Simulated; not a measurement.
Computed with an electronic-structure code, DFT PBE, scalar-relativistic, plane waves, PAW. All cells share a 420 eV cutoff and Γ-centred k meshes spaced about 0.3 Å⁻¹ or finer (0.25 for metals, 2π included). No spin polarisation.

Temperature and zero-point effects are left out.

Two relaxed structures of Mg3ZnO4:

A.

```cif
data_structure
_symmetry_space_group_name_H-M 'Pmmm'
_symmetry_Int_Tables_number 47
_cell_length_a 3.0260
_cell_length_b 4.2701
_cell_length_c 6.0426
_cell_angle_alpha 90.000
_cell_angle_beta 90.000
_cell_angle_gamma 90.000
_cell_volume 78.08
loop_
_atom_site_label
_atom_site_type_symbol
_atom_site_symmetry_multiplicity
_atom_site_Wyckoff_symbol
_atom_site_fract_x
_atom_site_fract_y
_atom_site_fract_z
_atom_site_occupancy
Mg1 Mg 1 d 0.50000 0.00000 0.50000 1
Mg2 Mg 2 r 0.00000 0.50000 0.24990 1
Zn1 Zn 1 b 0.50000 0.00000 0.00000 1
O1 O 1 h 0.50000 0.50000 0.50000 1
O2 O 1 f 0.50000 0.50000 0.00000 1
O3 O 2 q 0.00000 0.00000 0.74389 1
```

B.

```cif
data_structure
_symmetry_space_group_name_H-M 'Pm-3m'
_symmetry_Int_Tables_number 221
_cell_length_a 4.2755
_cell_length_b 4.2755
_cell_length_c 4.2755
_cell_angle_alpha 90.000
_cell_angle_beta 90.000
_cell_angle_gamma 90.000
_cell_volume 78.16
loop_
_atom_site_label
_atom_site_type_symbol
_atom_site_symmetry_multiplicity
_atom_site_Wyckoff_symbol
_atom_site_fract_x
_atom_site_fract_y
_atom_site_fract_z
_atom_site_occupancy
Mg1 Mg 3 c 0.50000 0.00000 0.50000 1
Zn1 Zn 1 a 0.00000 0.00000 0.00000 1
O1 O 3 d 0.50000 0.00000 0.00000 1
O2 O 1 b 0.50000 0.50000 0.50000 1
```

Question: Which placement of the atoms is lower in energy, and by how much?

Answer: They are level within the accuracy (under 1 meV/atom apart). The two share one framework of sites and differ in which element sits where. A has Mg and Zn ordered on rock salt sites, space group Pmmm (No. 47), 9.8 Å³/atom and a gap of 2.81 eV on its mesh; B has Mg and Zn ordered on rock salt sites, space group Pm-3m (No. 221), 9.8 Å³/atom and a gap of 2.14 eV. Counting O atoms around Mg and Zn (those within 1.25 times the shortest such distance or 1.15 times the sum of covalent radii), A and B both have Mg 6, Zn 6. In A, Mg on a site of symmetry mmm has 6 O at 2.11–2.14 Å; around Zn lie 6 O at 2.14–2.16 Å; O on a site of symmetry mmm is surrounded by 6 Mg at 2.14 Å; 3 more sites not described. In B, around Mg lie 6 O at 2.14 Å; Zn has 6 O at 2.14 Å; O on a site of symmetry 4/mmm has 2 Zn at 2.14 Å and 4 Mg at 2.14 Å; 1 more site not described. Both come from trial cells of a structure search.

Kohn–Sham gaps at this level usually fall short of measured ones. With atoms moved at random, A and B came back.

Of two of the runs behind this (PBE cell relaxation; inputs of 8 atoms), the shorter needed 16 s of wall time and the longer 56 s, on one thread of Intel Xeon at 2.7 GHz. Launch command: `dft run input.yaml --threads 1 --pin off --max-ram 2560MiB --backend cpu --events-out ev --progress --plain --runs-dir out`. The hosts were shared, and the program was a development build.
